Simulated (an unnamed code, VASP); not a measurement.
**Cu4O in VASP and in the unnamed code**

```
CELL_PARAMETERS angstrom
-2.52446 2.52446 2.52446
2.52446 -2.52446 2.52446
2.52446 2.52446 -2.52446
ATOMIC_POSITIONS crystal
Cu 0.00000 0.00000 0.50000
Cu 0.00000 0.50000 0.00000
Cu 0.50000 0.00000 0.00000
Cu 0.50000 0.50000 0.50000
O 0.00000 0.00000 0.00000
```

Change from the starting cell: species swapped into the CrGa4 type (Im-3m, No. 229).

Alike in both runs: functional PBE; k mesh 10 × 10 × 10; occupations gaussian, width 0.1 eV; no spin polarisation.

The unnamed code relaxed the structure, and its values are those at the end. VASP's run is a single point on that final structure, the one shown.

|  | VASP | unnamed code |
| --- | --- | --- |
| version | VASP 6.6.1 | unnamed code |
| potentials or method | VASP PAW PBE potentials, release 64 (Cu, O) | scalar-relativistic, plane waves, PAW |
| plane-wave cutoff (eV) | 520 | 420 |
| valence electrons in the cell | 50 | 82 |

The unnamed code gave:

```
gap on the k mesh at the Fermi level (eV) : none
pressure (GPa)                            : 0.0
```

Question: Estimate VASP's values.

Answer: gap on the k mesh at the Fermi level (eV): none; pressure (GPa): 0.3.

A gap of «none» marks a metal or a gap that the smearing closes. With one functional, cell and mesh, what is left measures potentials, basis and numerics. The two sets of potentials don't hold the same shells in valence.

Caveats: the run has no spin polarisation; semilocal functionals often make such compounds metallic where correlation or magnetic order opens a gap, which also shifts bond lengths.

Cost of the runs:

- unnamed code: 16 s of wall time on 1 thread of an Intel Xeon 6975P-C (Granite Rapids), started by `dft run input.yaml --threads 1 --pin off --max-ram 2560MiB --backend cpu --events-out ev --progress --plain --runs-dir out`.

Each time is that of a single run on a host shared with other jobs, which can slow it. The unnamed code's time covers its whole relaxation, of 4 steps. The unnamed code was a development build.
